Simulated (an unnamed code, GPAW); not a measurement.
## Cutoff, mesh and smearing for MgTe (110), 8 units

How do cutoff, mesh, smearing and the dipole layer change the work function of MgTe (110), 8 units? Where a layer proves gapped, the work function hangs on where the smearing puts the Fermi level, and the band edges take its place.

Program: GPAW 26.7.0 and the unnamed code. Level of theory: unnamed-code plane waves; layer without images along its normal, relaxation of atoms and in-plane cell; PAW set soft_1, in the first sound run; inputs show where later runs differ. Results are calculated unless marked as measured.

Most raw output is cut from this account.

**1. Starting point**

The cell holds 16 atoms: 8 Mg and 8 Te. Cell: a = 4.540 Å, b = 6.420 Å, c = 33.889 Å, α = 90.0°, β = 90.0°, γ = 90.0°. It derives from MgTe (zincblende MgTe). Vacuum lies along c.

**2. Relaxing the atoms**

Forces are removed first; all later runs use this geometry.

input.yaml reads:

```yaml
crystal:
  lattice:
    - [4.53962554, 0.0, 0.0]
    - [0.0, 6.42, 0.0]
    - [0.0, 0.0, 33.8886893733]
  atoms:
    - { symbol: Mg, position: [0.5, 0.5, 0.265575334] }
    - { symbol: Te, position: [0.0, 0.75, 0.265575334] }
    - { symbol: Mg, position: [0.0, 0.0, 0.33255381] }
    - { symbol: Te, position: [0.5, 0.25, 0.33255381] }
    - { symbol: Mg, position: [0.5, 0.5, 0.399532286] }
    - { symbol: Te, position: [0.0, 0.75, 0.399532286] }
    - { symbol: Mg, position: [0.0, 0.0, 0.466510762] }
    - { symbol: Te, position: [0.5, 0.25, 0.466510762] }
    - { symbol: Mg, position: [0.5, 0.5, 0.533489238] }
    - { symbol: Te, position: [0.0, 0.75, 0.533489238] }
    - { symbol: Mg, position: [0.0, 0.0, 0.600467714] }
    - { symbol: Te, position: [0.5, 0.25, 0.600467714] }
    - { symbol: Mg, position: [0.5, 0.5, 0.66744619] }
    - { symbol: Te, position: [0.0, 0.75, 0.66744619] }
    - { symbol: Mg, position: [0.0, 0.0, 0.734424666] }
    - { symbol: Te, position: [0.5, 0.25, 0.734424666] }
  periodic: [true, true, false]
kpoints:
  mp_grid: { grid: [6, 5, 1] }
hamiltonian:
  xc: pbe
  pseudopotentials: { kind: paw, paw: { folder: soft_1 } }
scf:
  occupations: { method: fermi_dirac, width: 0.05 }
relax:
  f_tol: 0.01
  max_steps: 90
  cell: {}
```

Run with:

```sh
$ dft run input.yaml --threads 4 --pin off --max-ram 8192MiB --backend cpu --events-out ev --progress --plain --runs-dir out
```

Run time: 8.7 min. Hardware: 4 threads of Arm Neoverse V1, shared host; peak memory 4.5 GiB; 33 min of CPU time.

Relaxation path:

| step | energy less that of the first step (eV) | largest force component (eV/Å) | volume (Å³) |
| --- | --- | --- | --- |
| 1 | 0.0000 | 0.6971 | 1619.77 |
| 2 | -0.4775 | 0.3569 | 1636.16 |
| 3 | -0.6973 | 0.1873 | 1651.23 |
| 4 | -0.7558 | 0.0713 | 1657.01 |
| 5 | -0.7586 | 0.0561 | 1651.45 |
| 6 | -0.7600 | 0.0045 | 1654.11 |
| 7* | -0.7609 | 0.0044 | 1654.11 |

Relaxation steps marked * repeat the geometry before them on a plane-wave basis chosen anew for their cell, so energy and pressure can jump there.

Forces are held to the 4 operations that the run works with; a distortion that breaks them can't arise in this run.

```
cell as run  before  after  change
      a (Å)   4.540  4.583  +1.0 %
      b (Å)   6.420  6.494  +1.1 %
```

The atoms that moved most (Å, along periodic axes as changes of fractional coordinates times the final cell, across vacuum about the mean position):

| atom | dx | dy | dz | length |
| --- | --- | --- | --- | --- |
| Mg1 | 0.000 | 0.399 | 0.432 | 0.587 |
| Mg15 | 0.000 | 0.399 | -0.432 | 0.587 |
| Te2 | 0.000 | 0.076 | -0.322 | 0.331 |
| Te16 | 0.000 | 0.076 | 0.322 | 0.331 |
| Mg13 | 0.000 | -0.097 | 0.215 | 0.236 |
| Mg3 | 0.000 | -0.097 | -0.215 | 0.236 |
| Te6 | 0.000 | -0.057 | -0.108 | 0.123 |
| Te12 | 0.000 | -0.057 | 0.108 | 0.123 |

Numbers from this step:

```yaml
free_energy: -71243.7864 eV
gap_by_band_count: 2.433 eV
symmetry_operations: 4
```

The relaxation lowered the energy of the cell by 0.761 eV.

**3. Plane waves, PBE**

With the geometry fixed, the planar mean of the potential gives the vacuum level on each side.

This step: GPAW, PAW setups; slab in vacuum (GPAW 26.7.0).

The cell differs from the one that the last finished run ended in (c 55.577 → 34.533 Å).

run.py reads:

```python
import json
import numpy as np
from ase import Atoms
from gpaw import GPAW, PW

slab = Atoms(
    ['Mg', 'Te', 'Mg', 'Te', 'Mg', 'Te', 'Mg', 'Te', 'Mg', 'Te', 'Mg', 'Te', 'Mg', 'Te', 'Mg', 'Te'],
    positions=[
        [2.29165, 3.64541, 9.75371],
        [0.00000, 4.94671, 9.00000],
        [0.00000, -0.09695, 11.37733],
        [2.29165, 1.54055, 11.54837],
        [2.29165, 3.16896, 13.85661],
        [0.00000, 4.81276, 13.75344],
        [0.00000, -0.08413, 16.07455],
        [2.29165, 1.54759, 16.14587],
        [2.29165, 3.16269, 18.45854],
        [0.00000, 4.79440, 18.38723],
        [-0.00000, -0.07786, 20.67648],
        [2.29165, 1.56594, 20.77966],
        [2.29165, 3.14987, 23.15577],
        [-0.00000, 4.78737, 22.98473],
        [0.00000, 0.39859, 24.77938],
        [2.29165, 1.69990, 25.53310]],
    cell=[[4.58331, 0.0, -0.0], [0.0, 6.49363, 0.0], [-0.0, 0.0, 34.5331]],
    pbc=[True, True, False])

slab.calc = GPAW(mode=PW(400), xc='PBE', kpts={'size': (6, 5, 1), 'gamma': True},
                 occupations={'name': 'fermi-dirac', 'width': 0.05}, nbands='200%',
                 convergence={'density': 1e-05}, maxiter=200,
                 poissonsolver={'dipolelayer': 'xy'},
                 symmetry={'tolerance': 1e-3}, txt='slab.txt')
result = {}
energy = slab.get_potential_energy()
fermi = slab.calc.get_fermi_level()
v = slab.calc.get_electrostatic_potential().mean((0, 1)) - fermi
n = slab.calc.get_pseudo_density().mean((0, 1))
L = slab.cell[2, 2]
z = np.arange(len(v)) * L / len(v)
low, high = slab.positions[:, 2].min(), slab.positions[:, 2].max()
below, above = np.interp([low - 6.8, high + 6.8], z, v)
slopes = [np.interp(x, z, np.gradient(v, z)) for x in (low - 6.8, high + 6.8)]
eps = np.array([[slab.calc.get_eigenvalues(k, s) for k in range(len(slab.calc.get_ibz_k_points()))]
                for s in range(slab.calc.get_number_of_spins())]) - fermi
top, bottom = eps[eps < 0].max(), eps[eps > 0].min()
dipole = slab.get_dipole_moment()[2]
print(f'energy {energy:.4f} eV, Fermi level {fermi:.4f} eV, dipole {dipole:.5f} e A')
print(f'potential 6.8 A off the faces, from the Fermi level: lower {below:.4f} eV, upper {above:.4f} eV')
print(f'slope of the potential there: lower {slopes[0]:.5f}, upper {slopes[1]:.5f} eV/A')
print(f'nearest levels on the mesh: {top:.4f} and {bottom:.4f} eV')
print('magnetic moment', round(slab.get_magnetic_moment(), 3))
result.update(energy=energy, fermi=fermi, dipole=dipole, below=below, above=above, slopes=slopes, edges=[top, bottom],
              z=z.tolist(), v=v.tolist(), n=n.tolist(), positions=slab.positions.tolist(),
              forces=slab.get_forces(apply_constraint=False).tolist(), moments=slab.get_magnetic_moments().tolist())
json.dump(result, open('result.json', 'w'))
```

Run with:

```sh
$ OMP_NUM_THREADS=1 OPENBLAS_NUM_THREADS=1 python run.py
```

This step gave:

- dipole along the normal: -0.003928 e·Å
- levels nearest the Fermi level on the mesh: -1.410, 1.031 eV from the Fermi level
- upper work function: 4.397 eV
- lower work function: 4.397 eV
- upper ionisation energy: 5.807 eV

The electrostatic potential energy of an electron (without an applied field's), less the Fermi level, planar mean oscillates, so the rows of the table below give means over windows of 2.27 Å about each position, cut where the curve ends. Its maxima inside the range that stand out by 2 % of the span (Å: eV): 10.4: -0.177, 12.6: 0.960, 15.0: 0.968, 17.3: 0.934, 19.5: 0.969, 21.9: 0.960, 24.2: -0.177. Its minima: 9.1: -6.64, 11.5: -9.27, 13.8: -9.22, 16.1: -9.26, 18.5: -9.26, 20.7: -9.22, 23.0: -9.27, 25.5: -6.64.

Electrostatic potential energy of an electron (without an applied field's), less the Fermi level, planar mean against z; means over each step:

```
z (Å)  electrostatic potential energy of an electron (without an applied field's), less the Fermi level, planar mean (eV)
 1.14                                                                                                                4.40
 3.41                                                                                                                4.40
 5.68                                                                                                                4.39
 7.95                                                                                                                1.10
10.22                                                                                                               -3.24
12.49                                                                                                               -3.41
14.76                                                                                                               -3.17
17.03                                                                                                               -3.39
19.30                                                                                                               -3.21
21.57                                                                                                               -3.40
23.84                                                                                                               -3.85
26.11                                                                                                              -0.977
28.38                                                                                                                4.36
30.65                                                                                                                4.40
32.92                                                                                                                4.40
```

The pseudo valence density, planar mean oscillates, so the rows of the table below give means over windows of 1 Å about each position, cut where the curve ends. Its maxima inside the range that stand out by 2 % of the span (Å: e/Å³): 8.4: 0.118, 9.7: 0.566, 11.4: 0.502, 13.8: 0.500, 16.0: 0.487, 18.6: 0.487, 20.7: 0.500, 23.1: 0.502, 24.8: 0.566, 26.1: 0.118. Its minima: 8.8: 0.0731, 10.6: 0.120, 12.7: 0.119, 14.9: 0.104, 17.3: 0.115, 19.6: 0.104, 21.8: 0.119, 24.0: 0.120, 25.7: 0.0731.

The pseudo valence density, planar mean by z; means over each step:

```csv
z (Å),"pseudo valence density, planar mean (e/Å³)"
5,2.7e-5
6,4.2e-4
7,0.00649
8,0.0650
9,0.141
10,0.337
11,0.300
12,0.207
13,0.156
14,0.344
15,0.125
16,0.350
17,0.146
18,0.264
19,0.237
20,0.189
21,0.307
22,0.134
23,0.344
24,0.188
25,0.337
26,0.0937
27,0.0254
28,0.00185
29,1.1e-4
30,7.5e-6
```

The layer is gapped, so the Fermi level lies somewhere inside the gap, set by smearing and numerics, and these work functions are no property of the material; the band edges below the vacuum level are. The potential is flat to 9.0e-5 eV/Å where it is read, so the vacuum is wide enough. The geometry is the other program's minimum; here the largest force on a free atom is 0.0090 eV/Å.

**4. Cutoff 200**

The cutoff limits how sharply the smooth valence waves can vary, which tells mostly near the atoms.

run.py: that of step 3 with these lines changed.

```diff
@@ -27,3 +27,3 @@
 
-slab.calc = GPAW(mode=PW(400), xc='PBE', kpts={'size': (6, 5, 1), 'gamma': True},
+slab.calc = GPAW(mode=PW(200), xc='PBE', kpts={'size': (6, 5, 1), 'gamma': True},
                  occupations={'name': 'fermi-dirac', 'width': 0.05}, nbands='200%',
```

The run finished. A setting was moved off its sound value on purpose, so it serves as a test and not as the result.

The fault put into the input: a cutoff under that of the base run: the energy of the cell lies 3.5 eV from the base value, and the gap on the mesh is 2.44 eV against 2.44 (ecut = 200).

Side by side:

| quantity | this run | sound run | difference |
| --- | --- | --- | --- |
| dipole along the normal (e·Å) | -0.0039143 | -0.0039277 | 1.3e-5 |
| upper work function (eV) | 4.3948 | 4.3974 | -0.00261 |
| lower work function (eV) | 4.3948 | 4.3973 | -0.00253 |
| upper ionisation energy (eV) | 5.8009 | 5.8070 | -0.00615 |

**5. Cutoff 300**

run.py: that of step 4 with these lines changed.

```diff
@@ -27,3 +27,3 @@
 
-slab.calc = GPAW(mode=PW(200), xc='PBE', kpts={'size': (6, 5, 1), 'gamma': True},
+slab.calc = GPAW(mode=PW(300), xc='PBE', kpts={'size': (6, 5, 1), 'gamma': True},
                  occupations={'name': 'fermi-dirac', 'width': 0.05}, nbands='200%',
```

The run finished. A setting was moved off its sound value on purpose, so it serves as a test and not as the result.

The fault put into the input: a cutoff under that of the base run: the energy of the cell lies 1.6 eV from the base value, and the gap on the mesh is 2.44 eV against 2.44 (ecut = 300).

Side by side:

```csv
quantity,this run,sound run,difference
dipole along the normal (e·Å),-0.0039245,-0.0039277,3.2e-6
upper work function (eV),4.3811,4.3974,-0.0162
lower work function (eV),4.3811,4.3973,-0.0162
upper ionisation energy (eV),5.8055,5.8070,-0.00148
```

**6. Cutoff 700: ecut = 700**

run.py: that of step 5 with these lines changed.

```diff
@@ -27,3 +27,3 @@
 
-slab.calc = GPAW(mode=PW(300), xc='PBE', kpts={'size': (6, 5, 1), 'gamma': True},
+slab.calc = GPAW(mode=PW(700), xc='PBE', kpts={'size': (6, 5, 1), 'gamma': True},
                  occupations={'name': 'fermi-dirac', 'width': 0.05}, nbands='200%',
```

Numbers from this step:

* dipole along the normal: -0.003925 e·Å
* levels nearest the Fermi level on the mesh: -1.399, 1.043 eV from the Fermi level
* upper work function: 4.409 eV
* lower work function: 4.409 eV
* upper ionisation energy: 5.808 eV

The electrostatic potential energy of an electron (without an applied field's), less the Fermi level, planar mean oscillates, so the rows of the table below give means over windows of 2.32 Å about each position, cut where the curve ends. Its maxima inside the range that stand out by 2 % of the span (Å: eV): 10.4: -0.155, 12.7: 0.934, 14.9: 1.00, 17.3: 0.946, 19.6: 1.00, 21.9: 0.974, 24.2: -0.215. Its minima: 9.1: -6.59, 11.5: -9.34, 13.7: -9.19, 16.1: -9.30, 18.5: -9.20, 20.7: -9.17, 23.0: -9.34, 25.5: -6.60.

Table of electrostatic potential energy of an electron (without an applied field's), less the Fermi level, planar mean by z; means over each step:

| z (Å) | electrostatic potential energy of an electron (without an applied field's), less the Fermi level, planar mean (eV) |
| --- | --- |
| 1.16 | 4.41 |
| 3.48 | 4.41 |
| 5.80 | 4.39 |
| 8.12 | 0.270 |
| 10.44 | -3.59 |
| 12.76 | -3.50 |
| 15.08 | -3.25 |
| 17.40 | -3.49 |
| 19.72 | -3.25 |
| 22.04 | -3.50 |
| 24.36 | -3.29 |
| 26.68 | 1.49 |
| 29.00 | 4.40 |
| 31.32 | 4.41 |
| 33.64 | 4.41 |

The pseudo valence density, planar mean oscillates, so the rows of the table below give means over windows of 2 Å about each position, cut where the curve ends. Its maxima inside the range that stand out by 2 % of the span (Å: e/Å³): 8.5: 0.121, 9.8: 0.569, 11.4: 0.533, 13.9: 0.512, 16.0: 0.495, 18.5: 0.495, 20.6: 0.512, 23.2: 0.533, 24.8: 0.569, 26.1: 0.121. Its minima: 9.0: 0.0624, 10.6: 0.118, 12.6: 0.118, 15.0: 0.105, 17.3: 0.115, 19.5: 0.105, 21.9: 0.118, 24.0: 0.118, 25.6: 0.0624.

Pseudo valence density, planar mean against z; means over each step:

z (Å), pseudo valence density, planar mean (e/Å³) and a bar:
```
        4      0.000 
        6      0.001 
        8      0.058 #####
       10      0.258 ########################
       12      0.243 #######################
       14      0.249 #######################
       16      0.250 #######################
       18      0.248 #######################
       20      0.234 ######################
       22      0.176 ################
       24      0.321 ##############################
       26      0.110 ##########
       28      0.004 
       30      0.000
```

The highest filled level lies 1.40 eV under the Fermi level, so the ionisation energy from the upper face is 4.409 + 1.40 = 5.808 eV, against 5.807 eV in the base run.

**7. K mesh 2×2**

The mesh in the plane samples the bands: a metal's Fermi level needs it dense, and band edges must lie on it.

run.py: that of step 6 with these lines changed.

```diff
@@ -27,3 +27,3 @@
 
-slab.calc = GPAW(mode=PW(700), xc='PBE', kpts={'size': (6, 5, 1), 'gamma': True},
+slab.calc = GPAW(mode=PW(400), xc='PBE', kpts={'size': (2, 2, 1), 'gamma': True},
                  occupations={'name': 'fermi-dirac', 'width': 0.05}, nbands='200%',
```

The run finished with changed settings (kpts = [2, 2]); it serves as a test.

The two runs compared:

| quantity | this run | sound run | difference |
| --- | --- | --- | --- |
| dipole along the normal (e·Å) | -0.0039217 | -0.0039277 | 6.0e-6 |
| upper work function (eV) | 4.4392 | 4.3974 | 0.0418 |
| lower work function (eV) | 4.4391 | 4.3973 | 0.0418 |
| upper ionisation energy (eV) | 5.7417 | 5.8070 | -0.0653 |

The two runs differ clearly in the upper ionisation energy: 5.74 eV against 5.81 eV.

**8. K mesh 4×3**

run.py: that of step 7 with these lines changed.

```diff
@@ -27,3 +27,3 @@
 
-slab.calc = GPAW(mode=PW(400), xc='PBE', kpts={'size': (2, 2, 1), 'gamma': True},
+slab.calc = GPAW(mode=PW(400), xc='PBE', kpts={'size': (4, 3, 1), 'gamma': True},
                  occupations={'name': 'fermi-dirac', 'width': 0.05}, nbands='200%',
```

The run finished with changed settings (kpts = [4, 3]); it serves as a test.

The two runs compared:

```
                     quantity    this run   sound run  difference
dipole along the normal (e·Å)  -0.0039268  -0.0039277      8.2e-7
     upper work function (eV)      4.4240      4.3974      0.0266
     lower work function (eV)      4.4239      4.3973      0.0266
 upper ionisation energy (eV)      5.8019      5.8070    -0.00511
```

**9. K mesh 9×8: kpts = [9, 8]**

run.py: that of step 8 with these lines changed.

```diff
@@ -27,3 +27,3 @@
 
-slab.calc = GPAW(mode=PW(400), xc='PBE', kpts={'size': (4, 3, 1), 'gamma': True},
+slab.calc = GPAW(mode=PW(400), xc='PBE', kpts={'size': (9, 8, 1), 'gamma': True},
                  occupations={'name': 'fermi-dirac', 'width': 0.05}, nbands='200%',
```

This step gave:

- levels nearest the Fermi level on the mesh: -1.423, 1.017 eV from the Fermi level
- upper work function: 4.384 eV
- lower work function: 4.384 eV

The highest filled level lies 1.42 eV under the Fermi level, so the ionisation energy from the upper face is 4.384 + 1.42 = 5.808 eV, against 5.807 eV in the base run.

(Part 1 of 2 ends here.)

[Logs are printed without paths, hosts, clocks, repeated set-up lines and the standing remarks that a program may print on its own settings, such as how far it seeks lower states.]

[Hosts, paths, dates, database ids (printed as entryN), source tags and the programs' standing remarks are cut or masked in the printed files.]
